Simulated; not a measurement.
This input for UAs2-type ThSb2 was spoiled on purpose:

```yaml
crystal:
  lattice:
    - [4.4231585231, 0.0, 0.0]
    - [0.0, 4.4231585231, 0.0]
    - [0.0, 0.0, 9.1497529115]
  atoms:
    - { symbol: Th, position: [0.5, 0.0, 0.2769686708] }
    - { symbol: Th, position: [0.0, 0.5, 0.7230313292] }
    - { symbol: Sb, position: [0.5, 0.0, 0.6355334088] }
    - { symbol: Sb, position: [0.0, 0.5, 0.3644665912] }
    - { symbol: Sb, position: [0.0, 0.0, 0.0] }
    - { symbol: Sb, position: [0.5, 0.5, 0.0] }
basis:
  ecutwfc: 420
  ecutrho_ratio: 4
kpoints:
  mp_grid: { grid: [6, 6, 4] }
hamiltonian:
  xc: pbe
scf:
  max_iter: 75
output:
  forces: true
  stress: true
```

Launched as:
```sh
dft run input.yaml --threads 4 --pin off --max-ram 6144MiB --backend cpu --events-out ev --progress --plain --runs-dir out
```

Question: What is wrong with it?

Answer: No occupation method. Against the sound input: scf.occupations: {"method": "gaussian", "width": 0.05} → null (the cap on iterations is only a precaution).

What the program printed:

```
Error: YAML parse error: `scf.occupations.method` is required: fixed only where the cell keeps a band gap throughout the run, explicit beside scf.occupations.values (under evaluate: without them), else a smearing such as fermi_dirac (scf.occupations.width is optional; its entry in the input reference gives the default)
```

The input was refused before any iteration. It took about 0.02 core-seconds on a shared host. The run before the change (PBE, 420 eV, 6×6×4 mesh) gave:

| run | P (GPa) | gap on the mesh (eV) | cell moment (μB) | largest force component (eV/Å) |
| --- | --- | --- | --- | --- |
| sound | 0.0 | metal | – | 0.006 |

The start was a prototype's sites filled with these elements; the Crystallography Open Database holds the compound in this structure.
